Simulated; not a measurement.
Structures of Sc$_{2}$F$_{3}$: which is lowest?

Plane-wave DFT with scalar-relativistic PAW potentials, cutoff 420 eV, Γ-centred meshes chosen by cell and gap, Gaussian smearing with energies taken to zero width. Every cell was relaxed (cell and atoms) in a run of its own, within the symmetry of its start. Functional: PBE.

Relaxed structures (starts from databases or built by putting these elements on another compound's sites):
A. R-3m, 5 atoms in the computed cell, a = 3.392 Å, c = 23.111 Å; sites (symmetry × multiplicity) Sc 3m × 6, F -3m × 3 + 3m × 6; start: built
B. R32, 5 atoms in the computed cell, a = 5.750 Å, c = 7.151 Å; sites (symmetry × multiplicity) Sc 3. × 6, F .2 × 9; start: built

Task: Rank them by energy. Could pressure change the order?

Result:
```tsv
structure	group	E − E(lowest) (meV/atom)	V (Å³/atom)	gap on mesh (eV)
B	R32	0.0	13.65	0.00
A	R-3m	63	15.35	0.00
```

B is lowest, 63 meV/atom under A. The lowest is also the densest of these, so pressure wouldn't bring one of the others in at first order. Other structures may lie lower than all of these, and vibrations aren't counted.

Spin polarisation was left out, and a magnetic state may lie lower.

Of two timed runs behind this (PBE cell relaxation; inputs of 5 atoms), the shorter took 4.1 min of wall time and the longer 6.7 min, on one thread of Arm Neoverse V1. Launch command: `dft run input.yaml --threads 1 --pin off --max-ram 2560MiB --backend cpu --events-out ev --progress --plain --runs-dir out`. The hosts were shared, and the program was a development build.
